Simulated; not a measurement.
Input

```yaml
crystal:
  lattice:
    - [4.2931159844, -2.134367528, 0.0]
    - [4.2931159844, 2.134367528, 0.0]
    - [0.0, 0.0, 8.7329383928]
  atoms:
    - { symbol: Br, position: [0.8591891476, 0.1408108524, 0.1182798855] }
    - { symbol: Br, position: [0.6408108524, 0.3591891476, 0.6182798855] }
    - { symbol: Br, position: [0.1408108524, 0.8591891476, 0.8817201145] }
    - { symbol: Br, position: [0.3591891476, 0.6408108524, 0.3817201145] }
hamiltonian:
  xc: pbe
  pseudopotentials:
    kind: paw_fr
    paw:
      Br: "pseudopotentials/Br.paw"
basis:
  ecutwfc: 420
  fft_grid_basis: typed
kpoints:
  mp_grid: { grid: [6, 6, 3], shift: [0, 0, 0] }
magnetization:
  noncollinear: true
  spin_orbit: true
scf:
  occupations: { method: fermi_dirac, width: 0.05 }
```

Output

```
Engine: dft, x86_64-unknown-linux-gnu
Pseudopotentials: kind: paw_fr
Pseudopotential: Br, paw_fr, valence charge 7, recommended cutoff 420 eV (normal) 
Functional definition: PBE
  parameter kappa = 0.804
  parameter beta = 0.06672455060314922
  exchange = pbe_x(kappa = kappa, mu = beta*pi^2/3)
  correlation = pbe_c(beta = beta)
non-collinear run that drives no moment, with spin-orbit: no starting moment large enough to seed its density (crystal.atoms[].spin), no starting occupations that ask for one, no magnetisation constraint and no magnetic field, so the semilocal B_xc is pinned to zero
Crystal: 4 atoms, lattice volume = 160.041 Å³
Basis set: ecut = 420 eV, 3097 PW (Γ)
Bands: 36, of which v1, the nominal top of the filled ones, is band 28 counted from 1 (27 counted from 0)
Symmetry: 8 space group operations + 8 with time reversal
Magnetic group: BNS 64.470 (UNI 568), of the structure as read, at distance tolerance 5.4e-5 Å
k-points: 26 of 108
Projection manifold: j_resolved (fully-relativistic pseudo-atomic orbitals)
Non-local potential: Br, projectors of the file, l = 0: 2, l = 1: 4, l = 2: 4
PAW form: soft (Blöchl's): semilocal exchange-correlation on the pseudo side does not see the compensation charge
PAW one-centre angular grid: Br, 110 points (default); XC on 64 Gauss nodes
Initial density: superposition of atomic densities (chi_scale 0.1, normalization cell)
Initial wavefunctions: pseudopotential atomic-orbital guess
Functional: x = pbe(κ = 0.804, μ = 0.2195149727645171), c = pbe(β = 0.06672455060314922)
SCF iter   1: F=—  HF=-11134.553366 eV  |F-HF|=—  |Δ(HF+E_count)|=         —  Δρ=3.20e-2  dr2=1.07e0  dr2_m=0.00e0 (ungated)  ethr=3.10e-3  |M|=0.00e0 ∫|m|=0.00e0 μB  |m|>n=0.0e0 m-floor=0.0e0 τ_xc=0.0e0  β_m=0.30  ⟨swp⟩=10.5  Hψ=2749  notcnv=0
spin=Noncollinear: Resta preconditioning applied to the charge; magnetization (m_x, m_y, m_z) channels mix plain (no charge-response kernel on spin).
SCF iter   2: F=—  HF=-11134.357315 eV  |F-HF|=—  |Δ(HF+E_count)|=   1.96e-1  Δρ=2.24e-2  dr2=5.32e-1  dr2_m=0.00e0 (ungated)  ethr=3.10e-3  |M|=0.00e0 ∫|m|=0.00e0 μB  |m|>n=0.0e0 m-floor=0.0e0 τ_xc=0.0e0  β_m=0.65  ⟨swp⟩=1.0  Hψ=572  notcnv=0
SCF iter   3: F=—  HF=-11134.186087 eV  |F-HF|=—  |Δ(HF+E_count)|=   1.71e-1  Δρ=1.49e-3  dr2=2.89e-3  dr2_m=0.00e0 (ungated)  ethr=1.90e-3  |M|=0.00e0 ∫|m|=0.00e0 μB  |m|>n=0.0e0 m-floor=0.0e0 τ_xc=0.0e0  β_m=0.77  ⟨swp⟩=2.1  Hψ=892  notcnv=0  defer=2
SCF iter   4: F=—  HF=-11134.186131 eV  |F-HF|=—  |Δ(HF+E_count)|=   4.42e-5  Δρ=3.87e-4  dr2=3.76e-4  dr2_m=0.00e0 (ungated)  ethr=1.03e-5  |M|=0.00e0 ∫|m|=0.00e0 μB  |m|>n=0.0e0 m-floor=0.0e0 τ_xc=0.0e0  β_m=0.88  ⟨swp⟩=2.7  Hψ=960  notcnv=0  defer=38
SCF iter   5: F=—  HF=-11134.186253 eV  |F-HF|=—  |Δ(HF+E_count)|=   1.22e-4  Δρ=6.40e-5  dr2=1.55e-5  dr2_m=0.00e0 (ungated)  ethr=1.34e-6  |M|=0.00e0 ∫|m|=0.00e0 μB  |m|>n=0.0e0 m-floor=0.0e0 τ_xc=0.0e0  β_m=0.94  ⟨swp⟩=2.3  Hψ=817  notcnv=0  defer=38
SCF iter   6: F=—  HF=-11134.186279 eV  |F-HF|=—  |Δ(HF+E_count)|=   2.61e-5  Δρ=1.26e-5  dr2=3.56e-7  dr2_m=0.00e0 (ungated)  ethr=5.55e-8  |M|=0.00e0 ∫|m|=0.00e0 μB  |m|>n=0.0e0 m-floor=0.0e0 τ_xc=0.0e0  β_m=0.97  ⟨swp⟩=2.3  Hψ=785  notcnv=0  defer=38
SCF iter   7: F=-11134.186280 eV  HF=-11134.186280 eV  |F-HF|=1.49e-8  |Δ(HF+E_count)|=   6.06e-7  Δρ=2.71e-6  dr2=1.37e-8  dr2_m=0.00e0 (ungated)  ethr=3.57e-10  |M|=0.00e0 ∫|m|=0.00e0 μB  |m|>n=0.0e0 m-floor=0.0e0 τ_xc=0.0e0  ⟨swp⟩=3.0  Hψ=1168  notcnv=0
SCF 1 converged in 7 iterations: F = -11134.186280 eV  dr2 = 1.37e-8
SCF converged after 7 iterations
Magnetization: |M| = 0.0000 μB,  M = (+0.0000, +0.0000, +0.0000) μB
Absolute magnetization: 0.0000 μB (∫|m|)
  site 0: m = (+0.0000, +0.0000, +0.0000) μB, |m| = 0.0000 μB  (R = 0.99 Å)
  site 1: m = (+0.0000, +0.0000, +0.0000) μB, |m| = 0.0000 μB  (R = 0.99 Å)
  site 2: m = (+0.0000, +0.0000, +0.0000) μB, |m| = 0.0000 μB  (R = 0.99 Å)
  site 3: m = (+0.0000, +0.0000, +0.0000) μB, |m| = 0.0000 μB  (R = 0.99 Å)
Free energy (F): -11134.186280 eV
Harris-Foulkes:  -11134.186280 eV  (|F-HF|=1.49e-8)
Internal energy: -11134.186279 eV  (E = F + TS)
E sigma→0 (E₀):  -11134.186280 eV
Entropy (-TS):   -0.000000 eV (-0.000 meV/atom)
Fermi energy:    1.025279 eV
--- Per-component energies (eV) ---
  E_band       = -145.924489
  E_kinetic    = 525.490000
  E_local      = -1118.463133  (includes V_loc(G=0)·N_el)
  E_nonlocal   = 281.056466
  E_hartree    = 309.778219
  E_xc         = -1050.874024
  E_vxc        = -405.468330  (∫ρ·V_xc dr)
  E_paw        = -8989.563677  (= ΣΔE_a)
  E_vpaw       = -48.096353  (= ΣTr[D̂ρ^β])
  E_aug_tail   = -0.000000  (compensation charges beyond the density's cutoff)
  E_ewald      = -1091.610129
  E_smearing   = -0.000000  (= −TS)
  E_closure    = 0.000000  (closes the sum)
  Σ components = -11134.186280   (vs F -11134.186280, Δ=0.00e0)
```

Time and hardware: the run behind this (4 atoms in its input) needed 19 s (wall time) on one thread (processor not recorded). The program was a development build.
